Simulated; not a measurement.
A crystal relaxed with r2SCAN in a PAW code has space group P4/mmm (No. 123) and a = 3.595 Å, c = 5.086 Å.

| atom | site | x | y | z |
| --- | --- | --- | --- | --- |
| Sn | 1a | 0.0000 | 0.0000 | 0.0000 |
| O | 4i | 0.0000 | 0.5000 | 0.7518 |
| Xx | 1d | 0.5000 | 0.5000 | 0.5000 |

r2SCAN gives an indirect gap of 1.33 eV, from A to Γ; the least direct gap is 1.45 eV at Γ. With HSE06 the valence top lies at A and the conduction bottom at Γ, 2.19 eV higher; the smallest vertical gap, at Γ, is 2.35 eV. PBE gives an indirect gap of 0.82 eV, from A to Γ; the least direct gap is 0.92 eV at Γ. Meshes: r2SCAN 8×8×6, HSE06 4×4×4, PBE 8×8×6. r2SCAN's ε∞ is 5.1 along x and y, 5.4 along z.

Problem. Which element is Xx?
A. Hf
B. Zr
C. Ti

Solution. B. Xx is Zr: a 6-atom cell of ZrSnO₄ built on the cubic fluorite structure (relaxed group P4/mmm). Sn has 8 O at 2.20 Å; O has 2 Sn at 2.20 Å and 2 Zr at 2.21 Å; Zr has 8 O at 2.21 Å.

(Calculated; spin-unpolarised; the phase may be known or hypothetical.)

Spin-orbit coupling is left out, which matters wherever the heavy atoms make up the band edges.

The meshes of the hybrids are coarse, so their gaps aren't converged to the digits shown.

Timing: 7 timed runs behind this (inputs of 6 atoms) needed 2 to 50 s of wall time each (median 12 s), on 4 threads of Intel Xeon Platinum 8488C (Sapphire Rapids). For example: PBE band structure, 2 s; r2SCAN single point, 3 s; r2SCAN relaxation, 7.9 s; PBE relaxation, 12 s; HSE06 single point, 28 s. This isn't a like-for-like benchmark. The hosts were shared, and the program was a development build.
